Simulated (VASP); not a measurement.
Wanted: the native input for a VASP 6.6.1 run.

```
Task                   : optical spectrum
Functional             : PBEsol
Dispersion             : D3
Potentials or basis    : VASP PAW PBE potentials, release 64 (Zr_sv, Cu)
Cutoff                 : 520 eV
k mesh                 : 6 × 6 × 6
Occupations            : methfessel-paxton, width 0.2 eV
Spin                   : spin-orbit coupling, no magnetisation
Further INCAR settings : ALGO = Normal; EDIFF = 1e-06; NBANDS = 71
```

The structure of ZrCu lies in POSCAR:

```
ZrCu
1.0
    0.0000000000      2.9159500000      2.9159500000
    2.9159500000      0.0000000000      2.9159500000
    2.9159500000      2.9159500000      0.0000000000
Zr Cu
1 1
Direct
    0.0000000000      0.0000000000      0.0000000000
    0.2500000000      0.2500000000      0.2500000000
```

The cell was built by a generator and needn't be a form met in nature.

The input as run:

INCAR

```
SYSTEM = ZrCu
ALGO     = Normal         ! electronic algorithm
CSHIFT   = 0.1          
EDIFF    = 1E-6           ! SCF threshold, eV
ENCUT    = 520            ! plane-wave cutoff, eV
GGA      = PS             ! functional
GGA_COMPAT= .FALSE.      
ISIF     = 2              ! what is computed and relaxed
ISMEAR   = 1              ! smearing method
IVDW     = 11             ! dispersion correction
LASPH    = .TRUE.         ! aspherical terms in the spheres
LCHARG   = .FALSE.        ! write CHGCAR
LMAXMIX  = 4              ! l up to which the mixer works
LNONCOLLINEAR= .TRUE.         ! non-collinear magnetism
LOPTICS  = .TRUE.         ! frequency-dependent dielectric function
LORBIT   = 11             ! projections on sites
LREAL    = .FALSE.        ! projectors in reciprocal space
LSORBIT  = .TRUE.         ! spin-orbit coupling
LWAVE    = .FALSE.        ! write WAVECAR
MAGMOM   = 0 0 0 0 0 0    ! initial moments
NBANDS   = 71             ! bands
NEDOS    = 1000           ! points of the DOS
NELM     = 100            ! most SCF steps
PREC     = Accurate       ! precision mode
SIGMA    = 0.2            ! smearing width, eV
```

KPOINTS

```
k-points
0
G
  6 6 6
  0 0 0
```

Potentials or basis: VASP PAW PBE potentials, release 64 (Zr_sv, Cu).

Command:

```bash
$ cat potpaw_PBE.64/Zr_sv/POTCAR potpaw_PBE.64/Cu/POTCAR > POTCAR
$ mpirun -np 1 vasp_ncl > vasp.out
```

It gave:

- Pressure: -5.8 GPa
- Valence electrons inside the program's atomic spheres: Zr 9.71; Cu 10.11
- Dispersion energy per atom: -0.280 eV

Caveat: spectra need much finer meshes, so this one isn't converged; independent-particle spectra lack excitons; the PAW data sets were made with another functional, which shifts forces and pressure a little.

It took 2.5 min on 1 thread of Intel(R) Xeon(R) Platinum 8375C CPU @ 2.90GHz (Ice Lake) (shared host), peak memory 0.42 GiB.
